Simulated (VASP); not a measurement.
# SmS (Fm-3m) in VASP: further runs, part 2 of 2

VASP 6.6.1. The steps go on from the part before.

### 4 Band structure, PBE, collinear spin, ferromagnetic start

INCAR reads:

```
PREC     = Accurate       # precision mode
ENCUT    = 900            # plane-wave cutoff, eV
EDIFF    = 1E-6           # SCF threshold, eV
ISMEAR   = -1             # smearing method
SIGMA    = 0.05           # smearing width, eV
LREAL    = F              # projectors in reciprocal space
LASPH    = T              # aspherical terms in the spheres
NELM     = 120            # most SCF steps
ALGO     = Normal         # electronic algorithm
ISIF     = 2              # what is computed and relaxed
LWAVE    = F              # write WAVECAR
LCHARG   = F              # write CHGCAR
ISPIN    = 2              # spin polarisation
MAGMOM   = 5 0            # initial moments
LORBIT   = 11             # projections on sites
LMAXMIX  = 6              # l up to which the mixer works
GGA      = PE             # functional
NBANDS   = 22             # bands
```

KPOINTS reads:

```
Automatic mesh
0
Gamma
  6 6 6
```

POSCAR reads:

```
SmS
1.0
    0.0000000000      2.9400006200      2.9400006200
    2.9400006200      0.0000000000      2.9400006200
    2.9400006200      2.9400006200      0.0000000000
Sm S
1 1
Direct
    0.5000000000      0.5000000000      0.5000000000
    0.0000000000      0.0000000000      0.0000000000
```

KPOINTS_OPT reads:

```
path GXWKGLUWLK,UX
15
line-mode
reciprocal
 0.0000000000  0.0000000000  0.0000000000  G
 0.5000000000  0.0000000000  0.5000000000  X

 0.5000000000  0.0000000000  0.5000000000  X
 0.5000000000  0.2500000000  0.7500000000  W

 0.5000000000  0.2500000000  0.7500000000  W
 0.3750000000  0.3750000000  0.7500000000  K

 0.3750000000  0.3750000000  0.7500000000  K
 0.0000000000  0.0000000000  0.0000000000  G

 0.0000000000  0.0000000000  0.0000000000  G
 0.5000000000  0.5000000000  0.5000000000  L

 0.5000000000  0.5000000000  0.5000000000  L
 0.6250000000  0.2500000000  0.6250000000  U

 0.6250000000  0.2500000000  0.6250000000  U
 0.5000000000  0.2500000000  0.7500000000  W

 0.5000000000  0.2500000000  0.7500000000  W
 0.5000000000  0.5000000000  0.5000000000  L

 0.5000000000  0.5000000000  0.5000000000  L
 0.3750000000  0.3750000000  0.7500000000  K

 0.6250000000  0.2500000000  0.6250000000  U
 0.5000000000  0.0000000000  0.5000000000  X
```

Potentials or basis: VASP PAW PBE potentials, release 64 (Sm, S).

Run with:

```
cat potpaw_PBE.64/Sm/POTCAR potpaw_PBE.64/S/POTCAR > POTCAR
mpirun -np 1 vasp_std > vasp.out
```

OUTCAR:

```text
PREC = Accurate
   ENCUT = 900
   EDIFF = 1E-6
   ISMEAR = -1
   LREAL = F
   LASPH = T
   NELM = 120
   ISIF = 2
   ISPIN = 2
   LORBIT = 11
   GGA = PE

 ion  position               nearest neighbor table
   1  0.500  0.500  0.500-   2 2.94   2 2.94   2 2.94   2 2.94   2 2.94   2 2.94
   2  0.000  0.000  0.000-   1 2.94   1 2.94   1 2.94   1 2.94   1 2.94   1 2.94

  LATTYP: Found a face centered cubic cell.
 ALAT       =     5.8800012400

  Lattice vectors:

 A1 = (   0.0000000000,   2.9400006200,   2.9400006200)
 A2 = (   2.9400006200,   0.0000000000,   2.9400006200)
 A3 = (   2.9400006200,   2.9400006200,   0.0000000000)

Analysis of symmetry for initial positions (statically):
=====================================================================
 Subroutine PRICEL returns:
 Original cell was already a primitive cell.

 Routine SETGRP: Setting up the symmetry group for a
 face centered cubic supercell.

[... 590 lines left out ...]
      5      -8.9146      1.00000
      6       1.9855      1.00000
[... 389 lines left out ...]
     21      11.2438      0.00000
     22      13.4706      0.00000

------------------------ aborting loop because EDIFF is reached ----------------------------------------

  FORCE on cell =-STRESS in cart. coord.  units (eV):
  Direction    XX          YY          ZZ          XY          YZ          ZX
  --------------------------------------------------------------------------------------
  -------------------------------------------------------------------------------------
  Total       -0.5753932     -0.5753932     -0.5753932      0.0000000      0.0000000     -0.0000000
  in kB      -18.1385699    -18.1385699    -18.1385699      0.0000000      0.0000000     -0.0000000
  external PRESSURE =     -18.1385699 kB  Pullay stress =       0.0000000 kB

 VOLUME and BASIS-vectors are now :
 -----------------------------------------------------------------------------
  energy-cutoff  :      900.00
  volume of cell :       50.82
      direct lattice vectors                 reciprocal lattice vectors
     0.000000000  2.940000620  2.940000620    -0.170067991  0.170067991  0.170067991
     2.940000620  0.000000000  2.940000620     0.170067991 -0.170067991  0.170067991
     2.940000620  2.940000620  0.000000000     0.170067991  0.170067991 -0.170067991

 POSITION                                       TOTAL-FORCE (eV/Angst)
 -----------------------------------------------------------------------------------
      2.94000      2.94000      2.94000         0.000000      0.000000     -0.000000
      0.00000      0.00000      0.00000        -0.000000     -0.000000      0.000000
 -----------------------------------------------------------------------------------
    total drift:                               -0.000000     -0.000000     -0.000000

  FREE ENERGIE OF THE ION-ELECTRON SYSTEM (eV)
  ---------------------------------------------------
  free  energy   TOTEN  =       -17.8272064473 eV

  energy  without entropy=      -17.7575448011  energy(sigma->0) =      -17.79237562

 total charge

# of ion       s       p       d       f       tot
--------------------------------------------------
    1        2.023   5.681   0.356   5.566  13.626
    2        1.317   2.435   0.000   0.000   3.752
--------------------------------------------------
tot          3.340   8.117   0.356   5.566  17.378

 magnetization (x)

# of ion       s       p       d       f       tot
--------------------------------------------------
    1       -0.020  -0.095   0.103   5.527   5.515
    2       -0.008  -0.070   0.000   0.000  -0.077
--------------------------------------------------
tot         -0.028  -0.164   0.103   5.527   5.437
```

OSZICAR:

```text
N       E                     dE             d eps       ncg     rms          rms(c)
DAV:   1     0.166665174421E+03    0.16667E+03   -0.10585E+04  1986   0.574E+03
DAV:   2     0.143064713070E+02   -0.15236E+03   -0.13246E+03  1932   0.420E+02
DAV:   3    -0.128035132902E+02   -0.27110E+02   -0.26386E+02  2158   0.134E+02
DAV:   4    -0.157636258270E+02   -0.29601E+01   -0.29067E+01  2720   0.326E+01
DAV:   5    -0.159149254202E+02   -0.15130E+00   -0.15105E+00  2152   0.898E+00    0.310E+01
DAV:   6    -0.191212482949E+02   -0.32063E+01   -0.51404E+00  2000   0.363E+01    0.181E+01
DAV:   7    -0.180296563459E+02    0.10916E+01   -0.65924E+00  2072   0.452E+01    0.140E+01
DAV:   8    -0.178529205937E+02    0.17674E+00   -0.29237E+00  1780   0.265E+01    0.930E+00
DAV:   9    -0.178549802573E+02   -0.20597E-02   -0.67922E-01  2340   0.111E+01    0.412E+00
DAV:  10    -0.178411981034E+02    0.13782E-01   -0.78254E-02  2326   0.459E+00    0.173E+00
[... 120 further cycles ...]
DAV:   3     0.947070986002E+04   -0.17355E+03      896
DAV:   4     0.945614342704E+04   -0.14566E+02      914
DAV:   5     0.945490534542E+04   -0.12381E+01      836
DAV:   6     0.945468658924E+04   -0.21876E+00      796
DAV:   7     0.945467033920E+04   -0.16250E-01      804
DAV:   8     0.945466885805E+04   -0.14812E-02      828
DAV:   9     0.945466875808E+04   -0.99970E-04      740
DAV:  10     0.945466874202E+04   -0.16064E-04      554
DAV:  11     0.945466874084E+04   -0.11768E-05      452
DAV:  12     0.945466874078E+04   -0.57640E-07      264
```

Run time: 8.2 min. Hardware: 1 thread of Intel Xeon 6975P-C (Granite Rapids), shared host; peak memory 0.36 GiB.

What came out:

```yaml
Free_energy: -17.8272 eV
Pressure: -1.8 GPa
Band_gap_along_the_path: none (metal or under the smearing width)
Net_moment: 5.93 μB per cell
Site_moments: Sm +5.51; S -0.08 μB
Valence_electrons_inside_the_program's_atomic_spheres: Sm 13.63; S 3.75
```

Levels at the corners of the path, in eV from the Fermi level:
Spin up:
```tsv
point	band 10	band 11	band 12	band 13	band 14	band 15	band 16	band 17	band 18	band 19
Γ	-0.33	-0.33	-0.14	0.29	0.29	0.29	0.88	0.88	0.88	1.04
X	-0.45	-0.33	-0.33	-0.16	0.05	0.06	0.06	2.99	3.55	4.65
X	-0.45	-0.33	-0.33	-0.16	0.05	0.06	0.06	2.99	3.55	4.65
W	-0.48	-0.32	-0.20	-0.20	-0.11	0.05	1.84	1.84	3.73	4.00
W	-0.48	-0.32	-0.20	-0.20	-0.11	0.05	1.84	1.84	3.73	4.00
K	-0.45	-0.33	-0.22	-0.19	-0.08	0.05	0.72	3.64	4.05	4.15
K	-0.45	-0.33	-0.22	-0.19	-0.08	0.05	0.72	3.64	4.05	4.15
Γ	-0.33	-0.33	-0.14	0.29	0.29	0.29	0.88	0.88	0.88	1.04
Γ	-0.33	-0.33	-0.14	0.29	0.29	0.29	0.88	0.88	0.88	1.04
L	-0.48	-0.33	-0.27	-0.13	-0.13	0.03	3.08	3.20	3.61	3.61
L	-0.48	-0.33	-0.27	-0.13	-0.13	0.03	3.08	3.20	3.61	3.61
U	-0.45	-0.33	-0.22	-0.19	-0.08	0.05	0.72	3.64	4.05	4.15
U	-0.45	-0.33	-0.22	-0.19	-0.08	0.05	0.72	3.64	4.05	4.15
W	-0.48	-0.32	-0.20	-0.20	-0.11	0.05	1.84	1.84	3.73	4.00
W	-0.48	-0.32	-0.20	-0.20	-0.11	0.05	1.84	1.84	3.73	4.00
L	-0.48	-0.33	-0.27	-0.13	-0.13	0.03	3.08	3.20	3.61	3.61
L	-0.48	-0.33	-0.27	-0.13	-0.13	0.03	3.08	3.20	3.61	3.61
K	-0.45	-0.33	-0.22	-0.19	-0.08	0.05	0.72	3.64	4.05	4.15
U	-0.45	-0.33	-0.22	-0.19	-0.08	0.05	0.72	3.64	4.05	4.15
X	-0.45	-0.33	-0.33	-0.16	0.05	0.06	0.06	2.99	3.55	4.65
```
Spin down:
```
point  band 6  band 7  band 8  band 9  band 10  band 11
    Γ   -2.71   -2.71   -2.71    1.61     1.61     1.61
    X   -3.74   -3.01   -3.01   -0.43     3.45     3.58
    X   -3.74   -3.01   -3.01   -0.43     3.45     3.58
    W   -4.10   -3.58   -3.58    1.99     1.99     3.45
    W   -4.10   -3.58   -3.58    1.99     1.99     3.45
    K   -4.04   -3.69   -3.48    0.91     3.25     3.49
    K   -4.04   -3.69   -3.48    0.91     3.25     3.49
    Γ   -2.71   -2.71   -2.71    1.61     1.61     1.61
    Γ   -2.71   -2.71   -2.71    1.61     1.61     1.61
    L   -5.28   -3.93   -3.93    2.59     3.51     3.51
    L   -5.28   -3.93   -3.93    2.59     3.51     3.51
    U   -4.04   -3.69   -3.48    0.91     3.25     3.49
    U   -4.04   -3.69   -3.48    0.91     3.25     3.49
    W   -4.10   -3.58   -3.58    1.99     1.99     3.45
    W   -4.10   -3.58   -3.58    1.99     1.99     3.45
    L   -5.28   -3.93   -3.93    2.59     3.51     3.51
    L   -5.28   -3.93   -3.93    2.59     3.51     3.51
    K   -4.04   -3.69   -3.48    0.91     3.25     3.49
    U   -4.04   -3.69   -3.48    0.91     3.25     3.49
    X   -3.74   -3.01   -3.01   -0.43     3.45     3.58
```

Caveat: the magnetic or orbital state may not be the lowest; spin-orbit coupling is left out, which moves the levels of the heavy elements; without U or exact exchange the f levels are misplaced, which can close gaps and shift moments and volumes. The state reached can hang on the start; a lower one may exist.

### 5 Band structure, PBE, collinear spin, ferromagnetic start

INCAR: that of step 4 with these lines changed.

```diff
@@ -17,2 +17,2 @@
 GGA      = PE             # functional
-NBANDS   = 22             # bands
+NBANDS   = 20             # bands
```

KPOINTS is that of step 4.

POSCAR is that of step 4.

KPOINTS_OPT is that of step 4.

Potentials or basis: VASP PAW PBE potentials, release 64 (Sm_3, S), 4f in core.

Run with:

```
cat potpaw_PBE.64/Sm_3/POTCAR potpaw_PBE.64/S/POTCAR > POTCAR
mpirun -np 1 vasp_std > vasp.out
```

It took 4 min on 1 thread of Intel Xeon 6975P-C (Granite Rapids), shared host; peak memory 0.34 GiB.

Results (log left out):

| Quantity | Value |
| --- | --- |
| Free energy | -12.7040 eV |
| Pressure | -8.0 GPa |
| Band gap along the path | none (metal or under the smearing width) |
| Net moment | 0.00 μB per cell |
| Valence electrons inside the program's atomic spheres | Sm 8.91; S 3.72 |

Levels at the corners of the path, in eV from the Fermi level:
Spin up:
```
point  band 7  band 8  band 9  band 10  band 11  band 12
    Γ   -3.41   -3.41   -0.21    -0.21    -0.21     0.25
    X   -3.89   -3.89   -2.05     1.66     2.53     3.25
    X   -3.89   -3.89   -2.05     1.66     2.53     3.25
    W   -4.69   -4.69    0.58     0.58     2.52     2.63
    W   -4.69   -4.69    0.58     0.58     2.52     2.63
    K   -4.82   -4.44   -0.60     2.37     2.65     2.83
    K   -4.82   -4.44   -0.60     2.37     2.65     2.83
    Γ   -3.41   -3.41   -0.21    -0.21    -0.21     0.25
    Γ   -3.41   -3.41   -0.21    -0.21    -0.21     0.25
    L   -4.94   -4.94    2.03     2.05     2.28     2.28
    L   -4.94   -4.94    2.03     2.05     2.28     2.28
    U   -4.82   -4.44   -0.60     2.37     2.65     2.83
    U   -4.82   -4.44   -0.60     2.37     2.65     2.83
    W   -4.69   -4.69    0.58     0.58     2.52     2.63
    W   -4.69   -4.69    0.58     0.58     2.52     2.63
    L   -4.94   -4.94    2.03     2.05     2.28     2.28
    L   -4.94   -4.94    2.03     2.05     2.28     2.28
    K   -4.82   -4.44   -0.60     2.37     2.65     2.83
    U   -4.82   -4.44   -0.60     2.37     2.65     2.83
    X   -3.89   -3.89   -2.05     1.66     2.53     3.25
```
Spin down:
```
point  band 5  band 6  band 7  band 8  band 9  band 10  band 11  band 12  band 13  band 14
    Γ  -14.46   -3.41   -3.41   -3.41   -0.22    -0.22    -0.22     0.25     0.55     0.55
    X  -14.08   -4.90   -3.89   -3.89   -2.05     1.66     2.53     3.25     3.25     3.33
    X  -14.08   -4.90   -3.89   -3.89   -2.05     1.66     2.53     3.25     3.25     3.33
    W  -13.87   -5.07   -4.69   -4.69    0.58     0.58     2.52     2.63     3.27     6.35
    W  -13.87   -5.07   -4.69   -4.69    0.58     0.58     2.52     2.63     3.27     6.35
    K  -13.89   -5.09   -4.82   -4.44   -0.60     2.37     2.65     2.83     3.22     4.24
    K  -13.89   -5.09   -4.82   -4.44   -0.60     2.37     2.65     2.83     3.22     4.24
    Γ  -14.46   -3.41   -3.41   -3.41   -0.22    -0.22    -0.22     0.25     0.55     0.55
    Γ  -14.46   -3.41   -3.41   -3.41   -0.22    -0.22    -0.22     0.25     0.55     0.55
    L  -13.55   -6.37   -4.94   -4.94    2.03     2.05     2.28     2.28     5.33     5.33
    L  -13.55   -6.37   -4.94   -4.94    2.03     2.05     2.28     2.28     5.33     5.33
    U  -13.89   -5.09   -4.82   -4.44   -0.60     2.37     2.65     2.83     3.22     4.24
    U  -13.89   -5.09   -4.82   -4.44   -0.60     2.37     2.65     2.83     3.22     4.24
    W  -13.87   -5.07   -4.69   -4.69    0.58     0.58     2.52     2.63     3.27     6.35
    W  -13.87   -5.07   -4.69   -4.69    0.58     0.58     2.52     2.63     3.27     6.35
    L  -13.55   -6.37   -4.94   -4.94    2.03     2.05     2.28     2.28     5.33     5.33
    L  -13.55   -6.37   -4.94   -4.94    2.03     2.05     2.28     2.28     5.33     5.33
    K  -13.89   -5.09   -4.82   -4.44   -0.60     2.37     2.65     2.83     3.22     4.24
    U  -13.89   -5.09   -4.82   -4.44   -0.60     2.37     2.65     2.83     3.22     4.24
    X  -14.08   -4.90   -3.89   -3.89   -2.05     1.66     2.53     3.25     3.25     3.33
```

Caveat: the magnetic or orbital state may not be the lowest; spin-orbit coupling is left out, which moves the levels of the heavy elements; the 4f electrons are frozen in the core as for a trivalent ion, so they carry no moment and show no levels. The state reached can hang on the start; a lower one may exist.

### 6 Band structure, PBE, collinear spin, ferromagnetic start

INCAR: that of step 5 with these lines changed.

```diff
@@ -17,2 +17,2 @@
 GGA      = PE             # functional
-NBANDS   = 20             # bands
+NBANDS   = 22             # bands
```

KPOINTS is that of step 5.

POSCAR is that of step 5.

KPOINTS_OPT is that of step 5.

Potentials or basis: VASP PAW PBE potentials, release 64 (Sm, S_h).

Run with:

```
cat potpaw_PBE.64/Sm/POTCAR potpaw_PBE.64/S_h/POTCAR > POTCAR
mpirun -np 1 vasp_std > vasp.out
```

Run time: 8.9 min. Hardware: 1 thread of Intel Xeon 6975P-C (Granite Rapids), shared host; peak memory 0.36 GiB.

Results (log left out):

| Quantity | Value |
| --- | --- |
| Free energy | -17.8271 eV |
| Pressure | -1.8 GPa |
| Band gap along the path | none (metal or under the smearing width) |
| Net moment | 5.93 μB per cell |
| Site moments | Sm +5.51; S -0.04 μB |
| Valence electrons inside the program's atomic spheres | Sm 13.63; S 2.11 |

Caveat: the magnetic or orbital state may not be the lowest; spin-orbit coupling is left out, which moves the levels of the heavy elements; without U or exact exchange the f levels are misplaced, which can close gaps and shift moments and volumes.

### 7 Band structure, PBE, collinear spin, ferromagnetic start

INCAR: that of step 6 with these lines changed.

```diff
@@ -17,2 +17,2 @@
 GGA      = PE             # functional
-NBANDS   = 22             # bands
+NBANDS   = 20             # bands
```

KPOINTS is that of step 6.

POSCAR is that of step 6.

KPOINTS_OPT is that of step 6.

Potentials or basis: VASP PAW PBE potentials, release 64 (Sm_3, S), 4f in core.

Run with:

```
cat potpaw_PBE.64/Sm_3/POTCAR potpaw_PBE.64/S/POTCAR > POTCAR
mpirun -np 1 vasp_std > vasp.out
```

Wall time 4.4 min (1 thread of Intel Xeon 6975P-C (Granite Rapids), shared host); peak memory 0.34 GiB.

Results (log left out):

```
Free energy                                           : -12.7040 eV
Pressure                                              : -8.0 GPa
Band gap along the path                               : none (metal or under the smearing width)
Net moment                                            : 0.00 μB per cell
Valence electrons inside the program's atomic spheres : Sm 8.91; S 3.72
```

Levels at the corners of the path, in eV from the Fermi level:
Spin up:
```
point  band 5  band 6  band 7  band 8  band 9  band 10  band 11  band 12  band 13  band 14
    Γ  -14.46   -3.41   -3.41   -3.41   -0.21    -0.21    -0.21     0.25     0.55     0.55
    X  -14.08   -4.90   -3.89   -3.89   -2.05     1.66     2.53     3.25     3.25     3.33
    X  -14.08   -4.90   -3.89   -3.89   -2.05     1.66     2.53     3.25     3.25     3.33
    W  -13.87   -5.07   -4.69   -4.69    0.58     0.58     2.52     2.63     3.27     6.35
    W  -13.87   -5.07   -4.69   -4.69    0.58     0.58     2.52     2.63     3.27     6.35
    K  -13.89   -5.09   -4.82   -4.44   -0.60     2.37     2.65     2.83     3.22     4.24
    K  -13.89   -5.09   -4.82   -4.44   -0.60     2.37     2.65     2.83     3.22     4.24
    Γ  -14.46   -3.41   -3.41   -3.41   -0.21    -0.21    -0.21     0.25     0.55     0.55
    Γ  -14.46   -3.41   -3.41   -3.41   -0.21    -0.21    -0.21     0.25     0.55     0.55
    L  -13.55   -6.37   -4.94   -4.94    2.03     2.05     2.28     2.28     5.33     5.33
    L  -13.55   -6.37   -4.94   -4.94    2.03     2.05     2.28     2.28     5.33     5.33
    U  -13.89   -5.09   -4.82   -4.44   -0.60     2.37     2.65     2.83     3.22     4.24
    U  -13.89   -5.09   -4.82   -4.44   -0.60     2.37     2.65     2.83     3.22     4.24
    W  -13.87   -5.07   -4.69   -4.69    0.58     0.58     2.52     2.63     3.27     6.35
    W  -13.87   -5.07   -4.69   -4.69    0.58     0.58     2.52     2.63     3.27     6.35
    L  -13.55   -6.37   -4.94   -4.94    2.03     2.05     2.28     2.28     5.33     5.33
    L  -13.55   -6.37   -4.94   -4.94    2.03     2.05     2.28     2.28     5.33     5.33
    K  -13.89   -5.09   -4.82   -4.44   -0.60     2.37     2.65     2.83     3.22     4.24
    U  -13.89   -5.09   -4.82   -4.44   -0.60     2.37     2.65     2.83     3.22     4.24
    X  -14.08   -4.90   -3.89   -3.89   -2.05     1.66     2.53     3.25     3.25     3.33
```
Spin down:
```
point  band 7  band 8  band 9  band 10  band 11  band 12
    Γ   -3.41   -3.41   -0.22    -0.22    -0.22     0.25
    X   -3.89   -3.89   -2.05     1.66     2.53     3.25
    X   -3.89   -3.89   -2.05     1.66     2.53     3.25
    W   -4.69   -4.69    0.58     0.58     2.52     2.63
    W   -4.69   -4.69    0.58     0.58     2.52     2.63
    K   -4.82   -4.44   -0.60     2.37     2.65     2.83
    K   -4.82   -4.44   -0.60     2.37     2.65     2.83
    Γ   -3.41   -3.41   -0.22    -0.22    -0.22     0.25
    Γ   -3.41   -3.41   -0.22    -0.22    -0.22     0.25
    L   -4.94   -4.94    2.03     2.05     2.28     2.28
    L   -4.94   -4.94    2.03     2.05     2.28     2.28
    U   -4.82   -4.44   -0.60     2.37     2.65     2.83
    U   -4.82   -4.44   -0.60     2.37     2.65     2.83
    W   -4.69   -4.69    0.58     0.58     2.52     2.63
    W   -4.69   -4.69    0.58     0.58     2.52     2.63
    L   -4.94   -4.94    2.03     2.05     2.28     2.28
    L   -4.94   -4.94    2.03     2.05     2.28     2.28
    K   -4.82   -4.44   -0.60     2.37     2.65     2.83
    U   -4.82   -4.44   -0.60     2.37     2.65     2.83
    X   -3.89   -3.89   -2.05     1.66     2.53     3.25
```

Caveat: the magnetic or orbital state may not be the lowest; spin-orbit coupling is left out, which moves the levels of the heavy elements; the 4f electrons are frozen in the core as for a trivalent ion, so they carry no moment and show no levels. The state reached can hang on the start; a lower one may exist.

### 8 The runs side by side

```csv
potentials or basis,pressure (GPa),moment (μB)
"VASP PAW PBE potentials, release 64 (Sm, S)",-1.8,5.93
"VASP PAW PBE potentials, release 64 (Sm_3, S), 4f in core",-8.0,0.00
"VASP PAW PBE potentials, release 64 (Sm, S_h)",-1.8,5.93
```

Alike in all rows: task band structure; level PBE; spin collinear, ferromagnetic start; cell as given; k mesh 6 × 6 × 6; cutoff (eV) 900; smearing fermi-dirac 0.05 eV.

Caveats: the magnetic or orbital state may not be the lowest; spin-orbit coupling is left out, which moves the levels of the heavy elements; without U or exact exchange the f levels are misplaced, which can close gaps and shift moments and volumes (some runs); the 4f electrons are frozen in the core as for a trivalent ion, so they carry no moment and show no levels (some runs).

Total energies depend on the potentials used, so only differences within one code and one set of settings carry meaning.
